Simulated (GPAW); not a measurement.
## KF (Carobbiite, Fm-3m): the F K absorption edge

Aim: the dependence of the F K near-edge features of KF (Carobbiite, Fm-3m) on volume.

Main program and level: GPAW 26.7.0; X-ray absorption from dipole matrix elements to empty bands, plane-wave PAW PBE.

## (1) Set-up

The structure is cubic, space group Fm-3m (No. 225). Conventional cell: a = 5.344 Å, b = 5.344 Å, c = 5.344 Å, α = 90.00°, β = 90.00°, γ = 90.00°. Nearest to K lie 6 F at 2.67 Å. Nearest to F lie 6 K at 2.67 Å. Farther neighbours and most contacts between anions are not listed.

As a file:

```cif
data_structure
_symmetry_space_group_name_H-M 'Fm-3m'
_symmetry_Int_Tables_number 225
_cell_length_a 5.3437
_cell_length_b 5.3437
_cell_length_c 5.3437
_cell_angle_alpha 90.000
_cell_angle_beta 90.000
_cell_angle_gamma 90.000
_cell_volume 152.59
loop_
_atom_site_label
_atom_site_type_symbol
_atom_site_symmetry_multiplicity
_atom_site_Wyckoff_symbol
_atom_site_fract_x
_atom_site_fract_y
_atom_site_fract_z
_atom_site_occupancy
K1 K 4 a 0.00000 0.00000 0.00000 1
F1 F 4 b 0.50000 0.00000 0.00000 1
```

## (2) Ground state of the crystal

The ground state comes first: it tells whether the system has a gap, which decides how the excited electron is treated.

scf.py

```python
import numpy as np
from ase import Atoms
from ase.parallel import parprint, paropen
from gpaw import GPAW, PW, FermiDirac, Mixer, MixerDif, setup_paths
from gpaw.test import gen
setup_paths.insert(0, '.')
gen('F', name='nch1s', xcname='PBE', corehole=(1, 0, 0), write_xml=True)
from gpaw.mpi import world
world.barrier()

atoms = Atoms('KF',
    cell=[[0, 2.67185, 2.67185],
     [2.67185, 0, 2.67185],
     [2.67185, 2.67185, 0]],
    scaled_positions=[[0, 0, 0],
     [0.5, 0.5, 0.5]],
    pbc=True)
atoms.calc = calc = GPAW(legacy_gpaw=True, mode=PW(500), xc='PBE', setups={1: 'nch1s'},
    kpts={'size': (8, 8, 8), 'gamma': True}, occupations=FermiDirac(0.05),
    charge=0, mixer=Mixer(0.1, 5, 50), maxiter=150,
    convergence={'density': 0.0001}, txt='scf.txt')
energy = atoms.get_potential_energy() + calc.get_reference_energy()
ef = calc.get_fermi_level()
out = dict(energy=energy, fermi=ef, forces=atoms.get_forces().tolist())
parprint(f'all-electron energy {energy:.4f} eV, Fermi level {ef:.4f} eV')
ev = np.array([[calc.get_eigenvalues(k, s) for k in range(len(calc.get_ibz_k_points()))] for s in range(calc.get_number_of_spins())])
out['homo'], out['lumo'], out['counts'] = ev[ev < ef].max(), ev[ev > ef].min(), sorted(set((ev < ef).sum((0, 2)).tolist()))
out['filled'] = (ev[:, 0] < ef).sum(1).tolist()
import json
with paropen('out.json', 'w') as f:
    json.dump(out, f)
```

The run is started by

```bash
OMP_NUM_THREADS=1 mpirun -n 2 gpaw python scf.py
```

Numbers of over 12 decimals in the logs are rounded to 6 here.

Log:

```text
Input parameters:
  convergence: {density: 0.0001}
  kpts: {gamma: True,
         size: (8, 8, 8)}
  maxiter: 150
  mixer: {backend: pulay,
          beta: 0.1,
          method: separate,
          nmaxold: 5,
          weight: 50}
  mode: {ecut: 500.0,
         name: pw}
  occupations: {fixmagmom: False,
                name: fermi-dirac,
                width: 0.05}
  setups: {1: nch1s}
  xc: PBE

Initialize ...

[... PAW data sets ...]

Reference energy: -19096.334145  # eV

Spin-paired calculation

[... convergence settings ...]
Symmetries present (total): 48
  [... symmetry matrices ...]

512 k-points: 8 x 8 x 8 Monkhorst-Pack grid + [1/16,1/16,1/16]
29 k-points in the irreducible part of the Brillouin zone
       k-points in crystal coordinates                weights
   0:     0.00000000    0.00000000    0.00000000          1/512
   1:     0.12500000    0.12500000    0.00000000          6/512
   2:     0.12500000    0.12500000    0.12500000          8/512
   3:     0.25000000    0.12500000    0.12500000         12/512
   4:     0.25000000    0.25000000    0.00000000          6/512
   5:     0.25000000    0.25000000    0.12500000         24/512
   6:     0.25000000    0.25000000    0.25000000          8/512
   7:     0.37500000    0.25000000   -0.37500000         24/512
   8:     0.37500000    0.25000000    0.12500000         24/512
   9:     0.37500000    0.25000000    0.25000000         24/512
          ...
  28:     0.50000000    0.50000000    0.50000000          4/512

Wave functions: Plane wave expansion
  Cutoff energy: 500.000 eV
  Number of coefficients (min, max): 941, 982
  Pulay-stress correction: 0.000000 eV/Ang^3 (de/decut=0.000000)
  Using FFTW library
  Wavefunction extrapolation:
    Improved wavefunction reuse through dual PAW basis

Occupation numbers: Fermi-Dirac:
  width: 0.0500  # eV

Eigensolver
   Davidson(niter=2)

Densities:
  Coarse grid: 20*20*20 grid
  Fine grid: 40*40*40 grid
  Total Charge: 0.000000

Density mixing:
  Method: separate
  Backend: pulay
  Linear mixing parameter: 0.1
  old densities: 5
  Width of damping distribution: 1.1
  Damping of long wavelength oscillations: 50

[... Hamiltonian set-up ...]
Number of atoms: 2
Number of atomic orbitals: 9
Number of bands in calculation: 9
Number of valence electrons: 16
Bands to converge: occupied

... initialized

Initializing position-dependent things.

Density initialized from atomic densities
Creating initial wave functions:
  9 bands from LCAO basis set

               F

       K

Atomic positions and initial magnetic moments

Positions:
   0 K      0.000000    0.000000    0.000000    ( 0.0000,  0.0000,  0.0000)
   1 F      2.671850    2.671850    2.671850    ( 0.0000,  0.0000,  0.0000)

Unit cell:
           periodic     x           y           z      points  spacing
  1. axis:    yes    0.000000    2.671850    2.671850    20     0.1543
  2. axis:    yes    2.671850    0.000000    2.671850    20     0.1543
  3. axis:    yes    2.671850    2.671850    0.000000    20     0.1543

  Lengths:   3.778567   3.778567   3.778567
  Angles:   60.000000  60.000000  60.000000

Effective grid spacing dv^(1/3) = 0.1683

iter:   1    -8.996900
iter:   2    -8.659822   -1.04  -1.24
iter:   3    -8.314918   -0.60  -1.32
iter:   4    -8.304648   -1.38  -1.46
iter:   5    -8.316002   -2.20  -1.67
iter:   6    -8.367791   -1.19  -2.35
iter:   7    -8.322382   -2.45  -1.94
iter:   8    -8.316091   -2.66  -2.23
iter:   9    -8.312720   -2.37  -2.42
iter:  10    -8.312952c  -3.96  -2.96
iter:  11    -8.314605c  -3.14  -2.96
iter:  12    -8.313014c  -3.30  -2.69
iter:  13    -8.312983c  -4.02  -3.36
iter:  14    -8.312981c  -4.77  -3.71
iter:  15    -8.313018c  -5.08  -3.88
iter:  16    -8.313052c  -5.08  -3.54
iter:  17    -8.312982c  -4.62  -3.38
iter:  18    -8.313008c  -5.58  -3.92
iter:  19    -8.312982c  -4.60  -3.58
iter:  20    -8.312986c  -5.98  -3.96
iter:  21    -8.312983c  -6.13  -4.19c
iter:  22    -8.312983c  -6.48  -4.35c
iter:  23    -8.312983c  -6.75  -4.54c
iter:  24    -8.312982c  -8.01c -4.51c

Converged after 24 iterations.

Dipole moment: (0.000000, 0.000000, 0.000000) |e|*Ang

Energy contributions relative to reference atoms: (reference = -19096.334145)

Kinetic:         +6.110030
Potential:       -4.642498
External:        +0.000000
XC:              -9.352348
Entropy (-ST):   -0.000000
Local:           -0.428166
SIC:             +0.000000
--------------------------
Free energy:     -8.312982
Extrapolated:    -8.312982

Showing only first 2 kpts
 Kpt  Band  Eigenvalues  Occupancy
  0     6     -0.34820    2.00000
  0     7     -0.34820    2.00000
  0     8      5.82731    0.00000

  1     6     -0.36863    2.00000
  1     7     -0.36792    2.00000
  1     8      6.37578    0.00000

Fermi level: 1.31907

Gap: 6.176 eV
Transition (v -> c):
  (s=0, k=0, n=7, [0.00, 0.00, 0.00]) -> (s=0, k=0, n=8, [0.00, 0.00, 0.00])
No difference between direct/indirect transitions

Forces in eV/Ang:
  0 K     0.00000    0.00000    0.00000
  1 F     0.00000   -0.00000    0.00000
Scalar-relativistic atomic PBE calculation for F (Fluorine, Z=9)
Core hole in 1s state (1s occupation: 2.0)
300 radial gridpoints.
|------------------------------------------------|
|------------------------------------------------|
[... the atom generator's iteration count ...]

Energy contributions:
-------------------------
Kinetic:      +99.650231
XC:           -10.213739
Potential:   -189.177126
-------------------------
Total:        -99.740635

state      eigenvalue         ekin         rmax
-----------------------------------------------
1s^2.0 :   -24.376589    37.227293        0.114
2s^2.0 :    -1.098729     4.184364        0.764
2p^5.0 :    -0.408283     3.365383        0.707
-----------------------------------------------
(units: Bohr and Hartree)

Generating PAW setup
Kinetic energy of the core from tauc = 74.529793
Cutoffs:
rc(s)=1.200
rc(p)=1.200
rc(d)=1.200
rc(vbar)=1.080
rc(comp)=1.200
rc(nct)=1.200

Kinetic energy of the core states: 74.454586
Charge: 0.0
Core electrons: 2.0
Valence electrons: 7.0
Pseudo-core charge: 0.000368
Shape function alpha=6.944
Pseudo-electron charge 6.025586
state    eigenvalue         norm
--------------------------------
2s(2) :    -1.098729     1.064204
*s    :    -0.098729
2p(5) :    -0.408283     0.779362
*p    :     0.591717
*d    :     0.000000
--------------------------------

Diagonalizing with gridspacing h=0.050

state   all-electron     PAW
-------------------------------
2s:      -1.098729    -1.100423
2p:      -0.408283    -0.410405
*d:                    0.052031
*f:                    0.079032
-------------------------------
all-electron energy -19104.6471 eV, Fermi level 1.3191 eV
```

Wall time 6.8 s (2 MPI ranks of Arm Neoverse V1, shared host); peak memory 0.16 GiB; 14 s of CPU time.

The mesh shows a gap of 6.18 eV, so the hole is first treated in a charged cell, without the excited electron.

## (3) Supercell without a hole, the energy reference

The photon energy needs a difference of total energies, so the cell and mesh of the coming hole run are first run without a hole.

Changes to scf.py since step 2:

```diff
@@ -10,11 +10,21 @@
 
-atoms = Atoms('KF',
-    cell=[[0, 2.67185, 2.67185],
-     [2.67185, 0, 2.67185],
-     [2.67185, 2.67185, 0]],
+atoms = Atoms('K6F6',
+    cell=[[2.67185, 5.3437, 2.67185],
+     [2.67185, -5.3437, 2.67185],
+     [2.67185, -2.67185, -5.3437]],
     scaled_positions=[[0, 0, 0],
-     [0.5, 0.5, 0.5]],
+     [0.66666667, 0, 0.33333333],
+     [0.5, 0.5, 0],
+     [0.33333333, 0, 0.66666667],
+     [0.16666667, 0.5, 0.33333333],
+     [0.83333333, 0.5, 0.66666667],
+     [0.75, 0.25, 0],
+     [0.41666667, 0.25, 0.33333333],
+     [0.25, 0.75, 0],
+     [0.08333333, 0.25, 0.66666667],
+     [0.91666667, 0.75, 0.33333333],
+     [0.58333333, 0.75, 0.66666667]],
     pbc=True)
-atoms.calc = calc = GPAW(legacy_gpaw=True, mode=PW(500), xc='PBE', setups={1: 'nch1s'},
-    kpts={'size': (8, 8, 8), 'gamma': True}, occupations=FermiDirac(0.05),
+atoms.calc = calc = GPAW(legacy_gpaw=True, mode=PW(500), xc='PBE', setups={6: 'nch1s'},
+    kpts={'size': (3, 2, 3), 'gamma': True}, occupations=FermiDirac(0.02),
     charge=0, mixer=Mixer(0.1, 5, 50), maxiter=150,
```

Log:

```text
Input parameters:
  convergence: {density: 0.0001}
  kpts: {gamma: True,
         size: (3, 2, 3)}
  maxiter: 150
  mixer: {backend: pulay,
          beta: 0.1,
          method: separate,
          nmaxold: 5,
          weight: 50}
  mode: {ecut: 500.0,
         name: pw}
  occupations: {fixmagmom: False,
                name: fermi-dirac,
                width: 0.02}
  setups: {6: nch1s}
  xc: PBE

Initialize ...

[...]
2s(2) :    -1.098729     1.064204
*s    :    -0.098729
2p(5) :    -0.408283     0.779362
*p    :     0.591717
*d    :     0.000000
--------------------------------

Diagonalizing with gridspacing h=0.050

state   all-electron     PAW
-------------------------------
2s:      -1.098729    -1.100423
2p:      -0.408283    -0.410405
*d:                    0.052031
*f:                    0.079032
-------------------------------
all-electron energy -114627.9051 eV, Fermi level 1.2645 eV
[key lines of the parts left out:]
Converged after 20 iterations.
Dipole moment: (-0.000000, 0.000000, -0.000000) |e|*Ang
Free energy:    -49.900979
Fermi level: 1.26453
```

Run time: 53 s. Hardware: 2 MPI ranks; peak memory 0.29 GiB; 1.8 min of CPU time.

Reference energy: -114627.905 eV with the cores included.

[end of part 1 of 3]

[Banner, clock and machine lines of the logs are left out without a mark of their own.]

[Logs are printed without paths, hosts, clocks, repeated set-up lines and the standing remarks that a program may print on its own settings, such as how far it seeks lower states.]

[Hosts, paths, dates, database ids (printed as entryN), source tags and the programs' standing remarks are cut or masked in the printed files.]

[Lists of maxima count a maximum above −3 eV only where it reaches 4 % of the highest in the window and stands out from its surroundings by 2 % of it (1.5 % where it reaches 55 %); shoulders and weaker maxima are passed over, and of the rest the first, up to two pre-edge ones and the few strongest are named.]
